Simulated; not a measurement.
All numbers below come from DFT PBE, scalar-relativistic, plane waves, PAW. All cells share a 420 eV cutoff and Γ-centred k meshes spaced about 0.3 Å⁻¹ or finer (0.25 for metals, 2π included). No spin polarisation.

Temperature and zero-point effects are left out.

Compare these two cells of BiTe2O, each relaxed at this level.

A.

```
CELL_PARAMETERS angstrom
3.91924 0.00000 0.00000
0.00000 3.91924 0.00000
0.00000 0.00000 13.49349
ATOMIC_POSITIONS crystal
Bi 0.00000 0.50000 0.90490
Bi 0.50000 0.00000 0.09510
Te 0.50000 0.00000 0.45079
Te 0.50000 0.00000 0.75053
Te 0.00000 0.50000 0.54921
Te 0.00000 0.50000 0.24947
O 0.50000 0.50000 0.00000
O 0.00000 0.00000 0.00000
```

B.

```
CELL_PARAMETERS angstrom
4.21627 0.00000 0.00000
0.00000 4.21627 0.00000
0.00000 0.00000 11.42362
ATOMIC_POSITIONS crystal
Bi 0.00000 0.50000 0.89693
Bi 0.50000 0.00000 0.10307
Te 0.50000 0.50000 0.50000
Te 0.00000 0.00000 0.50000
Te 0.50000 0.00000 0.74016
Te 0.00000 0.50000 0.25984
O 0.50000 0.50000 0.00000
O 0.00000 0.00000 0.00000
```

Question: Which would you expect to be lower, and how large is the difference?

Answer: A is lower, by 66 meV/atom. A has space group P4/nmm (No. 129), 25.9 Å³/atom and no gap on its mesh; B has space group P4/nmm (No. 129), 25.4 Å³/atom and no gap. Counting O or Te atoms around Bi (for each partner element, those within 1.25 times its shortest distance or 1.15 times the sum of covalent radii, where it is the nearest in units of that sum or under 1.3; a plus sign parts groups by distance over the sum of covalent radii), A has Bi 8 and B has Bi 8+1. B holds Te–Te nets (shortest 2.98 Å); in A the shortest Te–Te distance is 3.07 Å, near bonding range too. Both come from trial cells of a structure search, whose lowest cell (P2_1/m, 25.8 Å³/atom) lies 60 meV/atom below the lower of the two.

Weakly bound directions are ill-defined at this level, which has no dispersion term (P4/nmm at 25.9 Å³/atom), and this can change margins and order among such cells. Spin–orbit coupling, which can matter for Bi and Te, is left out. With atoms moved at random, A (by 60 meV/atom) fell into a lower structure. B had no clear such test and can be a saddle point. Some candidate types were left out of the draw beforehand, so a known form may be missing.

Wall time of the runs, where recorded: PBE cell relaxation (3 runs, 8 atoms), 3.5 to 12 min each on one thread; PBE phonon run, 19 min on 3 threads. They ran on Intel Xeon Platinum 8259CL (Skylake/Cascade Lake). Launch command of the longest: `dft run input.yaml --threads 3 --pin off --max-ram 7680MiB --backend cpu --events-out ev --progress --plain --runs-dir out`. Each time covers all that its run computed. The hosts were shared with other jobs. The program was a development build.
